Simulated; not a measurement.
17O NMR of the central transition in Li2Si2O5

Cell: a refined structure from the COD, ions relaxed with PBE at fixed cell.

```cif
data_Li2Si2O5
_symmetry_space_group_name_H-M 'Ccc2'
_symmetry_Int_Tables_number 37
_cell_length_a 5.8070
_cell_length_b 14.5820
_cell_length_c 4.7730
_cell_angle_alpha 90.000
_cell_angle_beta 90.000
_cell_angle_gamma 90.000
loop_
_atom_site_label
_atom_site_type_symbol
_atom_site_symmetry_multiplicity
_atom_site_Wyckoff_symbol
_atom_site_fract_x
_atom_site_fract_y
_atom_site_fract_z
Li Li 8 d 0.1513 0.9422 0.4948
Si Si 8 d 0.6557 0.8526 0.4931
O9 O 8 d 0.8313 0.9297 0.3960
O13 O 8 d 0.4019 0.8628 0.3327
O17 O 4 c 0.7500 0.7500 0.4289
```

One atom of each set is listed; the run and its k-mesh use a cell of 18 atoms with edges of 7.85, 7.85, 4.77 Å.

The numbers come from a DFT calculation (r2SCAN, plane waves and PAW, scalar-relativistic, 500 eV cutoff, Γ-centred 4×4×5 k-points, Fermi–Dirac smearing 0.02 eV).

17O has I = 5/2 and Q = -25.58 mb (Pyykkö 2018); at 11.7 T its Larmor frequency is ν₀ = 67.6 MHz. Only the quadrupole interaction is simulated: positions count from each site's isotropic chemical shift, and J coupling is left out, as are shift anisotropy and dipolar coupling, which fast spinning averages.

**Question.** Give C_Q, η, the quadrupolar product P_Q = |C_Q|(1 + η²/3)^½, the second-order isotropic shift and the breadth of the pattern (fast magic-angle spinning) for each O site.

**Answer.** 

```tsv
site	first shell	C_Q (MHz)	η	P_Q (MHz)	δ_QIS (ppm)	breadth (kHz)
O9	1 Si at 1.59 Å, 3 Li at 1.93 Å; also 1 Li at 2.87 Å	-2.81	0.14	2.82	-10.4	1.57
O13	2 Si at 1.66–1.67 Å, 1 Li at 2.01 Å; also 1 Li at 3.27 Å	-4.91	0.65	5.24	-36.1	5.63
O17	2 Si at 1.62 Å, angle 158°	-5.93	0.15	5.95	-46.6	7.03
```

δ_QIS = −(ν_Q²/30ν₀²)[I(I+1) − 3/4](1 + η²/3) × 10⁶ ppm with ν_Q = 3|C_Q|/[2I(2I−1)]; it falls as 1/B₀² in ppm, and the breadth as 1/B₀ in kHz.

At O9 V_zz points along its shortest bond, to Si (within 1°). At O17 V_zz points along the line of its two bonds (within 1°).

The largest force is 0.4 eV/Å, so the atoms aren't at the calculated equilibrium and relaxing them would move these values.

The run took 46 s of wall time (46 s of CPU time) and 1.1 GiB at its peak, on 1 thread of Intel Xeon Platinum 8375C CPU @ 2.90GHz (Ice Lake) (x86_64; 4 cores open to the job, memory cap 2.5 GiB, no GPU), a shared host with a load of 0.1 a core.
